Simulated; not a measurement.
## CdO: phonons across the zone

Method: DFT PBE, scalar-relativistic, plane waves, PAW. Cutoff 420 eV, 12×12×4 k-points (Γ-centred), Fermi-Dirac smearing of 0.15 eV. No spin polarisation. Phonons by linear response, acoustic sum rule imposed.

Relaxed structure:
```xyz
8
Lattice="3.6464 0.0000 0.0000 -1.8232 3.1578 0.0000 0.0000 0.0000 11.7557" Properties=species:S:1:pos:R:3 pbc="T T T"
Cd    1.8232    1.0526    9.9296
Cd    0.0000    2.1052    4.0518
Cd    0.0000    0.0000    6.9940
Cd    0.0000    0.0000    1.1162
O     1.8232    1.0526    7.7049
O     0.0000    2.1052    1.8271
O     0.0000    0.0000    4.7606
O     0.0000    0.0000   10.6384
```

The structure comes from a generated guess, relaxed at this level; another structure or a mixture of phases may lie lower. In a metal, frequencies and elastic constants depend on the k mesh and the smearing, soft modes and shear constants most. The q mesh is coarse, so values between its points are rough. A semilocal functional can close a gap that the real compound has.

Force constants from linear response on a 2×2×1 q mesh.

Path: Γ–M–K–Γ–A–L–H–A | L–M | H–K. Only the points of the 2×2×1 mesh were computed; the rest is interpolation, which is rough on so few points. On the mesh no mode is imaginary. Distance along the path (Å⁻¹), then the branches (cm⁻¹, negative for imaginary):
```
0.000  0 0 0 38 38 40 40 52 52 115 117 164 302 315 315 329 329 332 332 344 344 418 425 430
0.249  14 14 43 46 54 59 61 64 79 120 121 161 306 320 334 334 337 342 345 349 358 412 420 426
0.497  31 34 53 57 66 69 73 108 111 139 141 156 318 332 345 348 362 362 368 376 389 408 413 417
0.746  44 52 63 63 64 75 76 108 142 155 162 164 333 342 357 359 360 372 374 395 414 420 426 428
0.995  49 56 60 66 67 77 88 93 156 157 170 171 340 346 353 362 364 378 378 380 430 430 438 438
1.138  53 54 60 67 77 82 92 94 155 156 168 169 341 350 352 365 369 378 380 383 428 429 436 436
1.282  46 56 66 78 85 92 103 104 151 154 164 165 345 345 363 365 374 381 389 391 423 424 431 432
1.426  40 58 64 82 96 103 116 116 147 152 159 161 342 352 361 368 382 394 401 402 416 417 424 425
1.569  37 61 61 81 104 104 121 121 145 154 154 160 341 359 359 362 396 396 403 414 414 415 416 416
1.856  46 54 62 86 86 97 107 107 142 155 157 159 342 347 361 374 374 378 394 396 413 418 422 424
2.144  37 54 61 67 69 72 83 108 118 144 146 155 322 344 352 355 357 369 376 386 393 409 412 414
2.431  16 22 45 47 56 60 68 71 84 122 123 160 307 323 334 339 341 343 348 353 361 411 419 425
2.718  0 0 0 38 38 40 40 52 52 115 117 164 302 315 315 329 329 332 332 344 344 418 425 430
2.785  6 6 18 35 35 42 42 52 52 106 125 163 306 316 316 327 327 334 334 344 344 408 431 432
2.852  12 12 31 31 36 45 45 51 51 94 134 159 317 317 317 325 325 336 336 343 343 391 433 437
2.918  17 17 27 27 47 47 50 50 52 82 141 154 318 318 322 322 333 338 338 342 342 372 436 439
2.985  22 22 22 22 49 49 49 49 68 68 148 148 320 320 320 320 340 340 340 340 352 352 438 438
3.234  27 27 39 39 55 55 73 73 84 84 148 148 325 325 332 332 345 345 353 353 356 356 433 433
3.483  40 40 46 46 65 65 95 95 122 122 152 152 336 336 341 341 357 357 377 377 386 386 422 422
3.731  51 51 56 56 72 72 92 92 150 150 163 163 345 345 347 347 369 369 383 383 418 418 428 428
3.980  55 55 67 67 74 74 83 83 161 161 167 167 349 349 351 351 374 374 376 376 432 432 437 437
4.124  54 54 72 72 76 76 88 88 160 160 166 166 346 346 358 358 371 371 381 381 430 430 435 435
4.267  54 54 71 71 90 90 101 101 157 157 162 162 346 346 366 366 373 373 390 390 425 425 431 431
4.411  55 55 66 66 104 104 113 113 154 154 157 157 348 348 362 362 389 389 401 401 417 417 424 424
4.554  58 58 61 61 109 109 118 118 153 153 154 154 350 350 359 359 401 401 406 406 410 410 420 420
4.842  48 48 75 75 95 95 104 104 149 149 158 158 344 344 367 367 378 378 391 391 418 418 422 422
5.129  40 40 62 62 77 77 94 94 129 129 153 153 339 339 349 349 362 362 384 384 393 393 419 419
5.416  32 32 40 40 58 58 78 78 89 89 148 148 327 327 334 334 347 347 357 357 358 358 431 431
5.703  22 22 22 22 49 49 49 49 68 68 148 148 320 320 320 320 340 340 340 340 352 352 438 438
5.737  54 56 66 67 74 75 82 84 160 160 167 168 347 350 350 353 373 375 375 376 432 432 437 437
5.803  52 59 62 65 72 76 84 87 159 160 168 169 344 348 352 355 371 376 377 378 431 432 437 437
5.870  50 58 62 62 70 77 86 91 157 158 169 170 342 347 353 358 368 377 378 379 431 431 437 437
5.937  49 56 60 65 68 77 88 93 156 157 169 171 340 346 353 361 365 377 378 380 430 430 438 438
5.971  58 58 61 61 109 109 118 118 153 153 154 154 350 350 359 359 401 401 406 406 410 410 420 420
6.037  53 59 59 68 108 108 119 119 151 154 154 156 346 354 359 359 400 400 407 407 408 412 420 420
6.104  45 60 60 75 106 106 120 120 148 154 154 158 343 358 359 359 398 398 406 409 409 414 419 419
6.171  39 61 61 79 105 105 121 121 146 154 154 159 341 359 359 361 397 397 404 412 412 415 417 417
6.238  37 61 61 81 104 104 121 121 145 154 154 160 341 359 359 362 396 396 403 414 414 415 416 416
```

The PBE phonon run behind this took 14 min of wall time on 4 threads of Arm Neoverse V2, with a peak memory of 3.2 GiB. Launch command: `dft run input.yaml --threads 4 --pin off --max-ram 8192MiB --backend cpu --events-out ev --progress --plain --runs-dir out`. The host was shared, and the program was a development build.
